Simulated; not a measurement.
Elements on the sites of an ideal bcc lattice, at a guessed lattice constant:

```
CELL_PARAMETERS angstrom
-4.88737 4.88737 -1.62912
-4.88737 -1.62912 4.88737
1.62912 4.88737 4.88737
ATOMIC_POSITIONS crystal
Al 0.00000 0.00000 0.00000
Al 0.60000 0.10000 0.10000
Al 0.20000 0.20000 0.20000
Al 0.80000 0.30000 0.30000
Al 0.40000 0.40000 0.40000
Al 0.50000 0.00000 0.50000
Al 0.90000 0.90000 0.40000
Al 0.60000 0.60000 0.60000
Al 0.70000 0.20000 0.70000
Al 0.20000 0.70000 0.70000
Al 0.80000 0.80000 0.80000
Al 0.90000 0.40000 0.90000
Al 0.40000 0.90000 0.90000
Si 0.50000 0.50000 0.00000
Si 0.10000 0.60000 0.10000
Si 0.70000 0.70000 0.20000
Si 0.10000 0.10000 0.60000
Ca 0.30000 0.30000 0.80000
Cu 0.00000 0.50000 0.50000
Zn 0.30000 0.80000 0.30000
```

Cell and atoms were relaxed without symmetry on coarser meshes and computed once more. These are results of an electronic-structure code, DFT PBE, scalar-relativistic, plane waves, PAW, not measurements.

Settings: cutoff 420 eV, Γ-centred mesh 5×5×5 on the computed 20-atom cell, Gaussian smearing of 0.10 eV; no spin polarisation.

The relaxation ran on 2×2×2 (shifted) and then 3×3×3 k points with a smearing of 0.1 eV, from sites shaken by 0.02 Å.

Q: What does the relaxation give?

A: A volume of 17.33 Å³/atom and no gap on the mesh. It lies 0.07 eV/atom above the elements' standard states (static lattices, no corrections for gases). The atoms leave their sites by 0.57 Å (root mean square) and 1.13 Å at most, and the cell stretches by up to 14.4 % at fixed volume, so the lattice hasn't survived.

```xyz
20
Lattice="-4.9665 5.6642 -1.5980 -4.5168 -1.7096 4.2023 1.6568 5.5847 4.5417" Properties=species:S:1:pos:R:3 pbc="T T T"
Al   -2.7676    4.1534    8.3564
Al   -3.3107    3.3882    0.0635
Al   -1.2169    2.1488    1.4608
Al   -4.4126    5.6036    1.0765
Al   -3.2621    3.7305    2.9448
Al   -1.6583    5.3718    1.5422
Al   -7.9083    6.1478    4.2094
Al   -4.9559    5.7731    3.9439
Al   -3.0738    7.5484    2.6685
Al   -3.5338    3.3534    5.6952
Al   -6.2307    7.8983    5.5671
Al   -4.4270    9.4620    4.1662
Al   -4.6811    5.7161    6.8664
Si   -5.3231    2.4860    1.7416
Si   -6.9036    5.7568    1.4639
Si   -6.7180    3.8983    3.1817
Si   -0.2759    3.7664    3.2489
Ca   -1.8456    5.8048    5.0275
Cu   -1.5508    2.2020    4.5836
Zn   -4.1435    1.3160    3.6288
```

The final mesh leaves forces up to 0.20 eV/Å and stresses up to 0.5 GPa: the relaxation ran on a coarser mesh, so the cell's shape, its bonds and its energy belong partly to that mesh.

Cost: 2 runs of about 6.2 core-minutes in all (earlier runs that led there not counted), on Intel Xeon 6975P-C (Granite Rapids) (shared hosts).